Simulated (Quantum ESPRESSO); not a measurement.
## TePd in Quantum ESPRESSO: convergence with k mesh

The system is TePd.

```
Pd Te
1.0
     4.03477    0.00000    0.00000
    -2.01739    3.49422    0.00000
     0.00000    0.00000    3.93774
Pd Te
1 1
Direct
  0.00000 0.00000 0.00000
  0.66667 0.33333 0.50000
```

Measurements of this composition are mostly on another form, of space group No. 194.

```yaml
Program: Quantum ESPRESSO 7.5
Task: single point
Functional: LDA
Potentials_or_basis: JTH 2.0 LDA
Cutoff: 612 eV
Density_cutoff: 3674 eV
k_mesh: 1 × 1 × 1
Occupations: fermi-dirac, width 0.1 eV
Spin: no spin polarisation
```

These are the settings of the first run; the series varies k mesh, with any setting tied to it.

Hardware: 1 thread of Intel(R) Xeon(R) Platinum 8259CL CPU @ 2.50GHz (Skylake/Cascade Lake), on a shared host.

Task: The values tried are 1 × 1 × 1, 2 × 2 × 2, 4 × 4 × 3, 5 × 5 × 4, 6 × 6 × 5, 7 × 7 × 6, 8 × 8 × 7, 10 × 10 × 8, 11 × 11 × 10, loosest first. From which on does the gap on the mesh stay within 0.01 eV of the tightest run that finished?

Result: From 2 × 2 × 2 on.

```csv
k mesh,"energy less the tightest run, at zero smearing (meV/atom)",pressure (GPa),gap on the mesh (eV),SCF cycles,CPU time (s),peak memory (GiB)
1 × 1 × 1,3280.28,0.34,1.507,11,10,0.14
2 × 2 × 2,282.14,-15.04,0.000,10,13,0.15
4 × 4 × 3,-28.88,-15.91,0.000,12,18,0.15
5 × 5 × 4,-1.46,-15.64,0.000,12,26,0.15
6 × 6 × 5,6.08,-15.60,0.000,11,32,0.15
7 × 7 × 6,3.83,-15.69,0.000,13,51,0.16
8 × 8 × 7,-0.06,-15.73,0.000,11,54,0.17
10 × 10 × 8,-0.53,-15.71,0.000,11,79,0.18
11 × 11 × 10,0.00,-15.69,0.000,11,92,0.2
```

Against the tightest run, the energy stays within 1 meV/atom from 8 × 8 × 7 on; the pressure stays within 0.1 GPa from 5 × 5 × 4 on. Meshes of other sizes hit other points, so gaps and Fermi surfaces needn't settle smoothly. The tightest run that finished is the yardstick and may itself not be fully converged.

Caveat, for the tightest run too: the cutoff is low for these files, which shifts pressure and relaxed volume; so large a pressure means that the cell lies far from this level's equilibrium, or that cutoff or potentials fall short. The run has no spin-orbit coupling, so splittings on Te are missing.
